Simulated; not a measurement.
**What DFT gives for NaLaS$_{2}$**

```
CELL_PARAMETERS angstrom
4.03588 0.00000 0.00000
-2.01794 3.49518 0.00000
-2.01794 1.16506 6.79102
ATOMIC_POSITIONS crystal
La 0.00000 0.00000 0.00000
S 0.25731 0.74269 0.77193
S 0.74269 0.25731 0.22807
Na 0.50000 0.50000 0.50000
```

Single point with PBE, no spin polarisation. Cutoff 420 eV, PAW datasets, 7×7×7 Γ-centred k mesh, gaussian filling (width 0.063 eV).

Question: Which element gives electrons and which takes them?

Answer: Bader charges in e: Na +0.85, La +1.78, S -1.32. In the mean La gives up most and S takes most.

Question: Is there a gap, and of what kind?

Answer: The gap is 2.53 eV, indirect (the least direct gap found is 2.78 eV). A semilocal functional usually gives too small a gap.

Question: What does the stress say?

Answer: The pressure is 6.5 GPa (compression positive), so with the atoms held at these fractions the cell would first expand. The principal stresses 3.6, 8.0, 8.0 GPa differ, so its shape would change too.

Question: What is the formation energy?

Answer: -1.81 eV an atom against the elements' usual phases (free molecules for gases, crystals otherwise, with no correction for O₂ or N₂), so it is bound against them; other compounds may still compete. Relaxing would lower it.

Question: Where is the largest force?

Answer: The largest is on S2 (and as large on other atoms): 0.78 eV/Å, components (0.00, 0.00, -0.78). It makes 124° with the line to a nearest neighbour, La1 at 2.80 Å.

Question: What do density and ELF say about some of the short contacts?

Answer: La–S at 2.80 Å: least valence density 0.33 e/Å³ and ELF 0.24 there. S–Na at 2.97 Å: least valence density 0.07 e/Å³ and ELF 0.02 there, a closed-shell (ionic or weak) contact. Both are smooth PAW fields, read partly inside the augmentation spheres.

Question: Which orbitals make up the band edges?

Answer: Within 0.7 eV of the edges, the states project mainly on S p (86 %) below the gap and on La d (64 %) and La f (15 %) above it.

Origin: a known structure type with other elements, at an estimated volume, so it need not be a known compound. Caveats: f levels without a U or exact exchange are poorly placed.

The run behind this (4 atoms in its input) needed 49 s of wall time on one thread (processor not recorded). The program was a development build.
